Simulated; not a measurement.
**Formation energy of BaSi₂**

```xyz
3
Lattice="4.0348 0.0000 0.0000 -2.0174 3.4942 0.0000 0.0000 0.0000 5.1943" Properties=species:S:1:pos:R:3 pbc="T T T"
Ba    0.0000    0.0000    0.0000
Si    0.0000    2.3295    2.2955
Si    2.0174    1.1647    2.8988
```

The cell comes from a relaxation on PAW files under the same functional, begun from a database entry that needn't be the ground state.

Level of theory: DFT with PBEsol, scalar-relativistic, in the program; a Γ-centred 10×10×7 k mesh, Fermi–Dirac smearing of 0.05 eV, no spin polarisation. LAPW: all electrons, basis error target 0.5 meV/atom; PAW: frozen-core files, cutoff 420 eV; crystal datasets: all electrons, by PAW datasets that the program makes for each cell.

The elements are taken as Ba bcc, Si diamond, each relaxed on PAW files under the same functional and computed by the same method as the compound; zero-point and thermal terms are left out.

Spin–orbit coupling is left out, which matters for the heavy atoms. The PAW files were made under PBE.

(1) Give the formation energy by each method, with the residual pressure at this cell and the LAPW gap.

(2) Give the LAPW value for one formula unit in kJ/mol.

Results:

(1) 

```tsv
method	ΔE(formation) (eV/atom)	P at this cell (GPa)	gap (eV)
LAPW	-0.434	0.02	0.00
PAW	-0.434	0.03	–
crystal datasets	-0.434	0.02	–
```

(2) -0.434 eV/atom × 3 atoms × 96.485 kJ/(mol·eV) = -125.6 kJ/mol, at zero temperature and without zero-point motion.

Time and hardware: 3 timed runs behind this (inputs of 3 atoms) took 9 to 54 s of wall time each, on one thread of Arm Neoverse V2. Launch command: `dft run input.yaml --threads 1 --pin off --max-ram 3072MiB --backend cpu --events-out ev --progress --plain --runs-dir out`. The hosts were shared, so the times are rough. The program was a development build.
